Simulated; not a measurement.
This La2O structure is the end of a relaxation. The cell was found from a proposed guess, not taken from experiment.

Theory: DFT PBE, scalar-relativistic, plane waves, PAW. Cutoff 420 eV, Γ-centred mesh, Gaussian smearing, no spin polarisation.

```
CELL_PARAMETERS angstrom
4.26255 0.00000 0.00000
0.00000 4.26255 0.00000
0.00000 0.00000 9.48564
ATOMIC_POSITIONS crystal
La 0.50000 0.00000 0.88247
La 0.00000 0.50000 0.11753
La 0.50000 0.00000 0.42659
La 0.00000 0.50000 0.57341
O 0.50000 0.50000 0.00000
O 0.00000 0.00000 0.00000
```

The zero of energy is the elements' standard structures at the same level (O₂ as a molecule); no fitted shifts are applied.

Task: Find its symmetry and describe it.

Result: P4/nmm (No. 129). Conventional cell: a = 4.263 Å, c = 9.486 Å. La on its first site has 4 O at 2.41 Å, 4 La at 3.75 Å and 9 La at 4.20–4.32 Å; La on its second site has 4 La at 3.32 Å and 9 La at 4.20–4.32 Å; O is surrounded by 4 La at 2.41 Å and 4 O at 3.01 Å.

Task: What is its formation energy per atom?

Result: −1.79 eV/atom.

Task: Is it a metal?

Result: Yes, bands cross the Fermi level on the 8×8×4 mesh.

The last run used an 8×8×4 mesh (in the run's order of axes) for its 6-atom cell and Gaussian smearing of 0.10 eV. Symmetry constrained the relaxation, so the result can be a saddle point. Another cell of the same search, in P4/mmm, lies 51 meV/atom lower, so this cell isn't the stable form at this level.

Cost: 3 of the runs behind this (PBE cell relaxation; inputs of 3 to 6 atoms) took 27 to 93 s of wall time each, on one thread of Intel Xeon 6975P-C (Granite Rapids). Launch command: `dft run input.yaml --threads 1 --pin off --max-ram 2560MiB --backend cpu --events-out ev --progress --plain --runs-dir out`. The hosts were shared, so the times are rough. The program was a development build.
